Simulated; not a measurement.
SiC2N4 on the sites of β-Si3N4 (relaxed group P2_1/m), relaxed with r2SCAN. It is monoclinic, P2_1/m (No. 11); conventional cell a = 6.779 Å, b = 2.579 Å, c = 6.865 Å, β = 119.1°, 7.49 Å³ an atom. Around Si lie 4 N at 1.66–1.73 Å; around C lie 4 N at 1.45–1.52 Å; around C lie 4 N at 1.43–1.53 Å; around N lie 2 C at 1.45–1.47 Å and 1 Si at 1.73 Å; around N lie 2 C at 1.53 Å and 1 Si at 1.72 Å; around N lie 1 C at 1.45 Å and 2 Si at 1.66 Å; around N lie 3 C at 1.43–1.52 Å.

```cif
data_structure
_symmetry_space_group_name_H-M 'P 1'
_symmetry_Int_Tables_number 1
_cell_length_a 6.7791
_cell_length_b 2.5787
_cell_length_c 6.8654
_cell_angle_alpha 90.000
_cell_angle_beta 119.098
_cell_angle_gamma 90.000
_cell_volume 104.87
loop_
_atom_site_label
_atom_site_type_symbol
_atom_site_fract_x
_atom_site_fract_y
_atom_site_fract_z
_atom_site_occupancy
Si1 Si 0.39399 0.25000 0.17012 1
C1 C 0.16590 0.75000 0.75522 1
C2 C 0.21123 0.75000 0.41713 1
C3 C 0.78877 0.25000 0.58287 1
C4 C 0.83410 0.25000 0.24478 1
Si2 Si 0.60601 0.75000 0.82988 1
N1 N 0.68383 0.25000 0.33906 1
N2 N 0.31617 0.75000 0.66094 1
N3 N 0.28100 0.25000 0.34636 1
N4 N 0.30291 0.75000 0.99532 1
N5 N 0.97089 0.75000 0.31199 1
N6 N 0.02911 0.25000 0.68801 1
N7 N 0.71900 0.75000 0.65364 1
N8 N 0.69709 0.25000 0.00468 1
```

4 runs of the program on this cell differ in the functional (and in the settings that go with it). Levels are in eV from each run's valence top; v1 is the last filled band, c1 the first empty one.

Run A, mean stress -4.1 GPa (compression positive):

| point | v4 | v3 | v2 | v1 | c1 | c2 |
| --- | --- | --- | --- | --- | --- | --- |
| Γ | -1.63 | -0.54 | -0.37 | -0.21 | 4.91 | 5.51 |
| Z | -2.36 | -2.36 | -2.02 | -2.02 | 5.01 | 5.01 |
| D | -2.34 | -2.34 | -1.60 | -1.60 | 4.80 | 4.80 |
| B | -1.99 | -0.67 | -0.32 | -0.24 | 5.22 | 5.40 |

Run B, mean stress +5.7 GPa (compression positive):

| point | v4 | v3 | v2 | v1 | c1 | c2 |
| --- | --- | --- | --- | --- | --- | --- |
| Γ | -1.54 | -0.50 | -0.46 | -0.23 | 2.59 | 3.12 |
| Z | -2.16 | -2.16 | -1.85 | -1.85 | 2.79 | 2.79 |
| D | -2.14 | -2.14 | -1.49 | -1.49 | 2.58 | 2.58 |
| B | -1.86 | -0.65 | -0.37 | -0.27 | 2.82 | 3.16 |

Run C, mean stress -4.0 GPa (compression positive):

| point | v4 | v3 | v2 | v1 | c1 | c2 |
| --- | --- | --- | --- | --- | --- | --- |
| Γ | -1.63 | -0.54 | -0.37 | -0.21 | 4.14 | 4.74 |
| Z | -2.35 | -2.35 | -2.01 | -2.01 | 4.24 | 4.24 |
| D | -2.33 | -2.33 | -1.60 | -1.60 | 4.03 | 4.03 |
| B | -1.98 | -0.67 | -0.31 | -0.24 | 4.44 | 4.64 |

Run D, mean stress 0.0 GPa (compression positive):

| point | v4 | v3 | v2 | v1 | c1 | c2 |
| --- | --- | --- | --- | --- | --- | --- |
| Γ | -1.55 | -0.52 | -0.43 | -0.23 | 3.00 | 3.59 |
| Z | -2.24 | -2.24 | -1.91 | -1.91 | 3.31 | 3.31 |
| D | -2.22 | -2.22 | -1.54 | -1.54 | 3.08 | 3.08 |
| B | -1.88 | -0.66 | -0.36 | -0.26 | 3.23 | 3.59 |

**Question.** Match the runs to PBE, r2SCAN, HSE06, PBE0.

**Answer.** A is PBE0, B is PBE, C is HSE06, D is r2SCAN. In order of the gap: PBE 2.51, r2SCAN 2.98, HSE06 3.95, PBE0 4.72 eV. The stress vanishes for r2SCAN, which relaxed the cell.

These are computed values for a spin-unpolarised cell that may be hypothetical; none is a measurement.

The stress of a hybrid is loosely converged in these runs.

The meshes of the hybrids are coarse, so their gaps aren't converged to the digits shown.

Wall times with 14 atoms in the input: PBE band structure, 5.5 s; r2SCAN single point, 6 s; r2SCAN relaxation, 13 s; PBE relaxation, 21 s; HSE06 single point, 87 s; PBE0 single point, 1.9 min. They ran on one NVIDIA H100 GPU, with 2 threads of AMD EPYC 7R13 (Zen 3). Each time covers all that its run computed. The hosts were shared, so the times are rough. The program was a development build.
